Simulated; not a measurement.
## EuH2: what a change of hamiltonian.hubbard does

All numbers are calculated (r2SCAN, collinear spin, no spin-orbit coupling; PAW set soft_2, 500 eV, k-mesh 6×8×6), not measured. These are the settings of the reference run.

Cell:

```cif
data_structure
_symmetry_space_group_name_H-M 'P 1'
_symmetry_Int_Tables_number 1
_cell_length_a 6.1093
_cell_length_b 3.7112
_cell_length_c 7.0733
_cell_angle_alpha 90.000
_cell_angle_beta 90.000
_cell_angle_gamma 90.000
_cell_volume 160.37
loop_
_atom_site_label
_atom_site_type_symbol
_atom_site_fract_x
_atom_site_fract_y
_atom_site_fract_z
_atom_site_occupancy
Eu1 Eu 0.75824 0.25000 0.61491 1
Eu2 Eu 0.25824 0.25000 0.88509 1
Eu3 Eu 0.24176 0.75000 0.38509 1
Eu4 Eu 0.74176 0.75000 0.11491 1
H1 H 0.64333 0.25000 0.93073 1
H2 H 0.14333 0.25000 0.56927 1
H3 H 0.35667 0.75000 0.06927 1
H4 H 0.85667 0.75000 0.43073 1
H5 H 0.53109 0.25000 0.31970 1
H6 H 0.03109 0.25000 0.18030 1
H7 H 0.46891 0.75000 0.68030 1
H8 H 0.96891 0.75000 0.81970 1
```

The reference run of this cell is solved again as a single point with these keys changed:

| key | reference run | changed run |
| --- | --- | --- |
| hamiltonian.hubbard | not typed | {sites: [{species: Eu, l: f, u_eff: 3.0}], double_counting: fll} |

**Question.** How far do the results move?

**Answer.** 

```
               quantity  reference run  changed run
         pressure (GPa)            0.0          1.6
   largest force (eV/Å)           0.00         0.02
   gap on the mesh (eV)           0.44         1.20
moment of the cell (μB)          28.00        28.00
```

The Hamiltonian isn't the same, so energies aren't compared. It took 21 iterations.

Caveats: the reference run: 4f shell without a U, which puts 4f levels too near the Fermi level; the reference run: open f or d shells may hold a state above the lowest; a single point, atoms not relaxed again; a change of U can also leave the f or d shell in another state; semilocal functionals make gaps too small and can close them.

Time and hardware: of two timed runs behind this (inputs of 12 atoms), the shorter took 75 s of wall time and the longer 2.8 min, on 8 threads of Arm Neoverse V2. Of these: r2SCAN cell relaxation, 2.8 min. Launch command: `dft run input.yaml --threads 8 --pin off --max-ram 14336MiB --backend cpu --events-out ev --progress --plain --runs-dir out`. The hosts were shared, and the program was a development build.
